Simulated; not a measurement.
The calculation used DFT PBE, scalar-relativistic, plane waves, PAW, and for the lanthanide a 4f-in-core norm-conserving potential. All cells share a 690 eV cutoff and Γ-centred k meshes spaced at most about 0.3 Å⁻¹ (2π included). No spin polarisation.

All energies are static (0 K, no zero-point motion).

Two forms of RbHoBr4 were relaxed alike.

A.

```yaml
crystal:
  lattice:
    - [5.01189, 0.00000, 0.00000]
    - [0.00000, 5.01189, 0.00000]
    - [0.00000, 0.00000, 8.21787]
  atoms:
    - { symbol: Rb, position: [0.50000, 0.50000, 0.50000] }
    - { symbol: Ho, position: [0.00000, 0.00000, 0.00000] }
    - { symbol: Br, position: [0.50000, 0.00000, 0.79536] }
    - { symbol: Br, position: [0.00000, 0.50000, 0.20464] }
    - { symbol: Br, position: [0.50000, 0.00000, 0.20464] }
    - { symbol: Br, position: [0.00000, 0.50000, 0.79536] }
```

B.

```yaml
crystal:
  lattice:
    - [5.52709, 0.00000, 0.00000]
    - [0.00000, 5.52709, 0.00000]
    - [0.00000, 0.00000, 9.08015]
  atoms:
    - { symbol: Rb, position: [0.00000, 0.00000, 0.00000] }
    - { symbol: Ho, position: [0.50000, 0.50000, 0.50000] }
    - { symbol: Br, position: [0.50000, 0.50000, 0.80396] }
    - { symbol: Br, position: [0.50000, 0.50000, 0.19604] }
    - { symbol: Br, position: [0.50000, 0.00000, 0.50000] }
    - { symbol: Br, position: [0.00000, 0.50000, 0.50000] }
```

**Question.** Which would you expect to be lower, and how large is the difference?

**Answer.** B is lower, by 43 meV/atom. A has space group P4/mmm (No. 123), 34.4 Å³/atom and a gap of 2.35 eV on its mesh; B has space group P4/mmm (No. 123), 46.2 Å³/atom and a gap of 3.25 eV. Counting Br atoms around Ho and Rb (those within 1.25 times the shortest such distance or 1.15 times the sum of covalent radii, 1.27 where that leaves under three; a plus sign parts nearer from farther groups; the shortest distance is added where it exceeds 1.18 times the sum of covalent radii), A has Rb 8, Ho 8 and B has Rb 8+8 from 4.3 Å, Ho 6. The lower one is the more open, so pressure narrows the difference. In A, Rb is surrounded by 8 Br at 3.49 Å; Ho has 8 Br at 3.02 Å; around Br lie 2 Ho at 3.02 Å, 5 Br at 3.36–3.54 Å and 2 Rb at 3.49 Å. In B, around Rb lie 8 Br at 4.29 Å and 8 Br at 5.32 Å; Ho has 6 Br at 2.76 Å; Br on a site of symmetry 4mm is surrounded by 1 Ho at 2.76 Å, 1 Br at 3.56 Å, 4 Br at 3.91 Å and 4 Rb at 4.29 Å; 1 more site not described. Both come from invented guesses. Checks on B: imaginary modes at Γ (to 35i cm⁻¹).

Kohn–Sham gaps at this level usually fall short of measured ones. Cells relaxed within their symmetry can be saddle points.

The lanthanide is trivalent by construction, without f bands, f moments or other valences.
